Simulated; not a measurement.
A crystal relaxed with r2SCAN has space group Pm (No. 6) and a = 5.043 Å, b = 3.202 Å, c = 5.608 Å, β = 90.3°.

```json
{"atom": "Xx", "site": "1a", "x": "0.0034", "y": "0.0000", "z": "0.3268"}
{"atom": "Xx", "site": "1b", "x": "0.0016", "y": "0.5000", "z": "0.8407"}
{"atom": "Xx", "site": "1b", "x": "0.5059", "y": "0.5000", "z": "0.1661"}
{"atom": "Sc", "site": "1a", "x": "0.5144", "y": "0.0000", "z": "0.6656"}
{"atom": "N", "site": "1a", "x": "0.6277", "y": "0.0000", "z": "0.3109"}
{"atom": "N", "site": "1b", "x": "0.6307", "y": "0.5000", "z": "0.8570"}
{"atom": "N", "site": "1b", "x": "0.1262", "y": "0.5000", "z": "0.1679"}
{"atom": "N", "site": "1a", "x": "0.0901", "y": "0.0000", "z": "0.6650"}
```

With r2SCAN the valence top lies at E and the conduction bottom at Γ, 4.15 eV higher; the smallest vertical gap, at A–E (0.75 of the way from A), is 4.30 eV. With PBE the valence top lies at E and the conduction bottom at Γ, 3.60 eV higher; the smallest vertical gap, at Γ, is 3.80 eV. Meshes: r2SCAN 6×8×4, PBE 6×8×4. r2SCAN's ε∞ is 4.9, 4.8 and 4.8 along x, y and z.

Task: Which element is Xx?
A. Ga
B. Tl
C. Al
D. B

Result: C. Xx is Al: ScAl₃N₄ as one 8-atom ordering (Pm) on the wurtzite lattice. Around Al lie 4 N at 1.90–1.94 Å; around Al lie 4 N at 1.87–1.94 Å; around Al lie 4 N at 1.85–1.92 Å; around Sc lie 4 N at 2.01–2.14 Å; around N lie 3 Al at 1.90 Å and 1 Sc at 2.07 Å; around N lie 2 Al at 1.85–1.87 Å and 2 Sc at 2.01 Å; around N lie 4 Al at 1.92–1.94 Å; around N lie 3 Al at 1.93–1.94 Å and 1 Sc at 2.14 Å.

The cell comes from a prototype generator: it can be a known phase or a hypothetical one. Spin polarisation is off.

For a response run the program warns that the ground state's bands aren't all converged, so ε∞ carries an extra error.

Cost: 5 timed runs behind this (inputs of 8 atoms) took 9.5 s to 1.8 min of wall time each (median 40 s), on 2 threads of AMD EPYC 7R13 (Zen 3), plus one NVIDIA H100 GPU for one of the runs. Among them: PBE band structure, 9.5 s on 2 threads; r2SCAN single point, 17 s on 2 threads; PBE relaxation, 40 s on 2 threads; r2SCAN relaxation, 44 s on 2 threads. This isn't a like-for-like benchmark. The hosts were shared, so the times are rough. The program was a development build.
